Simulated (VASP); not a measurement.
MgTe:

```xyz
4
Lattice="4.8676 0.0000 0.0000 -2.4338 4.2155 0.0000 0.0000 0.0000 6.2027" Properties=species:S:1:pos:R:3 pbc="T T T"
Mg    0.0000    2.8103    1.5507
Mg    2.4338    1.4052    4.6520
Te    2.4338    1.4052    1.5507
Te    0.0000    2.8103    4.6520
```

The cell was built by a generator and needn't be a form met in nature.

Base run:

- Program: VASP 6.6.1
- Functional: r2SCAN
- Potentials or basis: VASP PAW PBE potentials, release 64 (Mg, Te)
- Cutoff: 520 eV
- k mesh: 6 × 6 × 4
- Occupations: gaussian, width 0.01 eV
- Spin: no spin polarisation

Its results: band gap on the k mesh 1.14 eV, direct; pressure -0.1 GPa.

Problem. The run is repeated on the same cell with these changes: functional from r2SCAN to HSE06; k mesh from 6 × 6 × 4 to 6 × 6 × 2. What comes out?

Solution. Band gap on the k mesh 1.29 eV, direct; pressure -0.3 GPa.

Several settings changed at once, so the effect can't be laid on one alone.

Caveats: some runs use coarse meshes; the PAW data sets were made with another functional, which shifts forces and pressure a little; spin-orbit coupling is left out, which moves the levels of the heavy elements.

A k mesh can miss the band edges.

Wall-clock times with 4 atoms in the input: r2SCAN single point, 91 s; HSE06 single point, 21 min. They ran on one MPI rank of Intel Xeon Platinum 8488C (Sapphire Rapids). Launch command: `mpirun -np 1 vasp_std > vasp.out`. Each time covers all that its run computed. The hosts were shared with other jobs, which can slow a run.
